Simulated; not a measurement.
Method: DFT PBE, scalar-relativistic, plane waves, PAW. Cutoff 420 eV, Γ-centred meshes of about 0.25 Å⁻¹ or finer for metals and 0.3 Å⁻¹ for insulators (2π included), Gaussian smearing. Collinear spin where magnetic atoms keep a moment.

All energies are static (0 K, no zero-point motion).

Two forms of RuAuCl₄ were relaxed alike.

A. (ferromagnetic moments up to 1.6 μB) Space group Cmmm (No. 65), orthorhombic, a = 7.240 Å, b = 8.647 Å, c = 7.239 Å. Around Ru lie 4 Cl at 2.30 Å; around Au lie 4 Cl at 2.53 Å; Cl has 1 Ru at 2.30 Å and 1 Au at 2.53 Å.

B. (ferromagnetic moments up to 0.4 μB) Space group Cmmm (No. 65), orthorhombic, a = 8.108 Å, b = 10.421 Å, c = 3.699 Å. Around Ru lie 6 Cl at 2.36–2.41 Å; around Au lie 4 Cl at 2.51 Å; Cl on a site of symmetry 2mm is surrounded by 1 Ru at 2.36 Å and 2 Au at 2.51 Å; Cl on a site of symmetry m2m has 2 Ru at 2.41 Å.

Question: Which is lower in energy, and by how much?

Answer: B is lower, by 174 meV/atom. A has space group Cmmm (No. 65), 37.8 Å³/atom and no gap on its mesh; B has space group Cmmm (No. 65), 26.0 Å³/atom and no gap. Counting Cl atoms around Au and Ru (those within 1.25 times the shortest such distance or 1.15 times the sum of covalent radii), A has Ru 4, Au 4 and B has Ru 6, Au 4. Both come from trial cells of a structure search.

Weakly bound directions are ill-defined at this level, which has no dispersion term (Cmmm at 37.8 Å³/atom, Cmmm at 26.0 Å³/atom), and this can change margins and order among such cells. These runs have no spin–orbit coupling, which can matter for Au. The magnetic state reached may not be the lowest. Cells relaxed within their symmetry can be saddle points. Some candidate types were left out of the draw beforehand, so a known form may be missing.

Run times: of two of the runs behind this (PBE cell relaxation; inputs of 6 atoms), the shorter needed 5.1 min of wall time and the longer 17 min, on one thread of Intel Xeon at 2.5 GHz (Skylake/Cascade Lake). Launch command: `dft run input.yaml --threads 1 --pin off --max-ram 2560MiB --backend cpu --events-out ev --progress --plain --runs-dir out`. The hosts were shared, and the program was a development build.
